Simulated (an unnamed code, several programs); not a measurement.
Ca3GeO (antiperovskite), relaxed with r2SCAN in the unnamed code (plane waves, PAW): it is cubic, Pm-3m (No. 221); a = 4.705 Å in the conventional setting, 20.83 Å³ an atom. Around Ge lie 12 Ca at 3.33 Å; around O lie 6 Ca at 2.35 Å; around Ca lie 2 O at 2.35 Å and 4 Ge at 3.33 Å. The cell was then scaled with its shape and fractional coordinates held. Computed, not measured; no magnetism was allowed, and whether the structure is a known phase isn't checked.

```tsv
V (Å³/atom)	E (meV/atom)
19.576	16.98
20.825	0.00
21.450	3.58
22.075	13.65
```

Question: Pass a cubic E = c₀ + c₁u + c₂u² + c₃u³, with u = V − 20.982 Å³, through these points.

Answer: c₀ = 0.22, c₁ = +2.931, c₂ = 9.433, c₃ = -0.8019 (meV and Å³).

Question: Where is the minimum, and what bulk modulus follows?

Answer: dE/du = 0 at u = -0.152, so V₀ = 20.83 Å³. B = V₀ d²E/dV² = 20.83 × (2c₂ + 6c₃u) = 20.83 × 19.599 = 408 meV/Å³, and 1 meV/Å³ is 0.16022 GPa: 65 GPa. A third-order Birch-Murnaghan fit to all five points gives 20.83 Å³ and 65 GPa.

Question: Predict the energy and the pressure at the withheld volume, 20.201 Å³.

Answer: With u = -0.781: E ≈ 4.07 meV and P = −dE/dV ≈ +2.13 GPa. The run gives 4.06 meV and, from its stress, +2.12 GPa.

Run times: 5 of the runs behind this (r2SCAN single point; inputs of 5 atoms) took 2.9 to 3.1 s of wall time each (median 3 s), on 2 threads of Arm Neoverse V2. Launch command: `dft run input.yaml --threads 2 --pin off --max-ram 3686MiB --backend cpu --events-out ev --progress --plain --runs-dir out`. The hosts were shared with other jobs. The unnamed code was a development build.
